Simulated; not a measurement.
Ribbons are cut from the relaxed BAs monolayer (P-6m2, bond 1.95 Å, gap on the mesh 0.76 eV); N counts dimer lines (armchair) or zigzag chains, and the edge energy is per length, the mean of both edges over the sheet.

Computed with DFT PBE, scalar-relativistic, plane waves, PAW.

Settings: cutoff 420 eV, Γ-centred mesh 1×1×16 on the computed 8-atom cell, Gaussian smearing of 0.05 eV; collinear spin from starting moments 1 0 0 1 1 0 0 1 μB.

Start (zigzag, N = 4, edge spins started parallel):

```xyz
8
Lattice="18.8000 0.0000 0.0000 0.0000 9.3000 0.0000 0.0000 0.0000 3.3844" Properties=species:S:1:pos:R:3 pbc="T T T"
B     5.4921    4.6500    1.6922
B     8.4230    4.6500    0.0000
B    11.3540    4.6500    1.6922
B    14.2849    4.6500    0.0000
As    4.5151    4.6500    0.0000
As    7.4460    4.6500    1.6922
As   10.3770    4.6500    0.0000
As   13.3079    4.6500    1.6922
```

Q: Relax it.

A: The free energy falls by 15 meV/atom.

* edge energy (eV/Å): 0.463
* period (Å): 3.360
* gap on the mesh (eV): 0
* size of the moment (μB per cell): 0.87

Relaxed structure:
```
B As
1.0
    18.80000    0.00000    0.00000
     0.00000    9.30000    0.00000
     0.00000    0.00000    3.36030
B As
4 4
Direct
  0.29126 0.50000 0.50000
  0.44925 0.50000 0.00000
  0.60582 0.50000 0.50000
  0.76065 0.50000 0.00000
  0.23225 0.50000 0.00000
  0.39583 0.50000 0.50000
  0.55347 0.50000 0.00000
  0.71146 0.50000 0.50000
```

The run took 2.3 min on 4 threads of Arm Neoverse V1, with other jobs on the host, peak memory 1.2 GiB.